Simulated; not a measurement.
Relaxing phosphorus (A15)

Theory: DFT, PBEsol, plane waves (420 eV) with PAW, scalar-relativistic. The PAW files were generated under PBE, with cores re-solved for the functional.

k-point mesh 5×5×5, Fermi-Dirac smearing 0.1 eV, no spin polarisation. Cell and atoms relax.

Starting structure:

```yaml
crystal:
  lattice:
    - [4.9567132665, 0.0, 0.0]
    - [0.0, 4.9567132665, 0.0]
    - [0.0, 0.0, 4.9567132665]
  atoms:
    - { symbol: P, position: [0.0, 0.0, 0.0] }
    - { symbol: P, position: [0.5, 0.5, 0.5] }
    - { symbol: P, position: [0.25, 0.0, 0.5] }
    - { symbol: P, position: [0.75, 0.0, 0.5] }
    - { symbol: P, position: [0.5, 0.25, 0.0] }
    - { symbol: P, position: [0.5, 0.75, 0.0] }
    - { symbol: P, position: [0.0, 0.5, 0.25] }
    - { symbol: P, position: [0.0, 0.5, 0.75] }
hamiltonian:
  xc: pbesol
  pseudopotentials:
    kind: paw
    paw:
      P: "pseudopotentials/P.paw"
basis:
  ecutwfc: 420
  fft_grid_basis: typed
kpoints:
  mp_grid: { grid: [5, 5, 5], shift: [0, 0, 0] }
magnetization:
  spin_polarized: false
scf:
  occupations: { method: fermi_dirac, width: 0.1 }
relax:
  max_steps: 60
  f_tol: 0.01
  cell: {}
```

Problem. What cell does the relaxation end in?

Solution. Pm-3n with a = 4.832 Å; 14.10 Å³ per atom against 15.22 at the start (-7.3 %).

Problem. How much energy does the relaxation gain?

Solution. 24.9 meV per atom.

Timing: the PBEsol relaxation behind this (8 atoms in its input) took 2.9 s (wall time) on 4 threads of Intel Xeon Platinum 8259CL (Skylake/Cascade Lake), with a peak memory of 0.49 GiB. Launch command: `dft run input.yaml --threads 4 --pin off --max-ram 8192MiB --backend cpu --events-out ev --progress --plain --runs-dir out`. The host was shared, so the time is rough. The program was a development build.
